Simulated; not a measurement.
# SiP2: the cost of one run

Computed with an electronic-structure code (DFT PBE, scalar-relativistic, plane waves, PAW, and further levels as typed in the inputs, unless a step's input says otherwise).

## 1. The system as given

It takes space group Pa-3 (No. 205, cubic). The conventional cell has a = 5.704 Å, b = 5.704 Å, c = 5.704 Å, α = 90.00°, β = 90.00°, γ = 90.00°. Si (site symmetry -3) is surrounded by 6 P at 2.40 Å. Around P (site symmetry 3) lie 1 P at 2.16 Å and 3 Si at 2.40 Å.

Coordinates:

```xyz
12
Lattice="5.7040 0.0000 0.0000 0.0000 5.7040 0.0000 0.0000 0.0000 5.7040" Properties=species:S:1:pos:R:3 pbc="T T T"
Si    0.0000    0.0000    0.0000
Si    2.8520    0.0000    2.8520
Si    2.8520    2.8520    0.0000
Si    0.0000    2.8520    2.8520
P     2.2272    2.2272    2.2272
P     0.6248    3.4768    5.0792
P     5.0792    0.6248    3.4768
P     3.4768    5.0792    0.6248
P     3.4768    3.4768    3.4768
P     5.0792    2.2272    0.6248
P     0.6248    5.0792    2.2272
P     2.2272    0.6248    5.0792
```

## 2. Single point: SiP2, no spin

input.yaml reads:

```yaml
crystal:
  lattice:
    - [5.704, 0.0, 0.0]
    - [0.0, 5.704, 0.0]
    - [0.0, 0.0, 5.704]
  atoms:
    - { symbol: Si, position: [0.0, 0.0, 0.0] }
    - { symbol: Si, position: [0.5, 0.0, 0.5] }
    - { symbol: Si, position: [0.5, 0.5, 0.0] }
    - { symbol: Si, position: [0.0, 0.5, 0.5] }
    - { symbol: P, position: [0.39047, 0.39047, 0.39047] }
    - { symbol: P, position: [0.10953, 0.60953, 0.89047] }
    - { symbol: P, position: [0.89047, 0.10953, 0.60953] }
    - { symbol: P, position: [0.60953, 0.89047, 0.10953] }
    - { symbol: P, position: [0.60953, 0.60953, 0.60953] }
    - { symbol: P, position: [0.89047, 0.39047, 0.10953] }
    - { symbol: P, position: [0.10953, 0.89047, 0.39047] }
    - { symbol: P, position: [0.39047, 0.10953, 0.89047] }
scf:
  occupations: { method: gaussian, width: 0.05 }
output:
  eigenstates: { nscf_kmesh: { grid: [8, 8, 8] } }
hamiltonian:
  xc: pbe
kpoints:
  mp_grid: { grid: [4, 4, 4] }
```

Started as:

```
$ dft run input.yaml --threads 8 --pin off --max-ram 22528MiB --backend cpu --events-out ev --progress --plain --runs-dir out
```

**Question.** How long does this run take on 8 threads of Intel Xeon Platinum 8488C (Sapphire Rapids), shared host, and how much memory does it need?

About 3.4 s, with a peak of 0.75 GiB.
